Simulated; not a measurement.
Put B2S2O in P6/mmm (No. 191): B on 2c; S on 2d; O on 1a.

These are results of an electronic-structure code, DFT PBE, scalar-relativistic, plane waves, PAW, not measurements. Cutoff 420 eV, Γ-centred mesh, Gaussian smearing, no spin polarisation.

Formation energies are uncorrected and refer to the elements' standard structures at the same level (O₂ as a molecule).

Task: Predict the relaxed structure.

Result:

Space group P6/mmm (No. 191). a = 3.862 Å, b = 3.862 Å, c = 4.011 Å, α = 90.00°, β = 90.00°, γ = 120.00°
```json
{"atom": "B", "site": "2c", "symmetry": "-6m2", "x": "0.3333", "y": "0.6667", "z": "0.0000"}
{"atom": "S", "site": "2d", "symmetry": "-6m2", "x": "0.3333", "y": "0.6667", "z": "0.5000"}
{"atom": "O", "site": "1a", "symmetry": "6/mmm", "x": "0.0000", "y": "0.0000", "z": "0.0000"}
```

B is surrounded by 2 S at 2.01 Å, 3 B at 2.23 Å and 3 O at 2.23 Å; around S lie 2 B at 2.01 Å and 3 S at 2.23 Å; O has 6 B at 2.23 Å (long against the sum of covalent radii). Another local minimum with the same sites may exist.

Task: And its energy and gap?

Result: The energy over the elements is +1.15 eV/atom. The gap on the 12×12×10 mesh of the 5-atom cell is 0 eV (a metal). A positive value: parting into the elements would lower its energy.

The last run used Gaussian smearing of 0.10 eV. The reference form of S is held partly by dispersion forces, which this level lacks. A structure relaxed within its symmetry needn't be a true minimum. Another cell of B2S2O relaxed alike, in Cmmm, lies 1.50 eV/atom lower, so this cell isn't the stable form at this level.

Wall times with 5 atoms in the input, where recorded: PBE single point (3 runs), 4.7 to 25 s each; PBE cell relaxation (3 runs), 43 s to 14 min each. They ran on one thread of Arm Neoverse N1. Launch command: `dft run input.yaml --threads 1 --pin off --max-ram 2560MiB --backend cpu --events-out ev --progress --plain --runs-dir out`. This isn't a like-for-like benchmark. The hosts were shared with other jobs. The program was a development build.
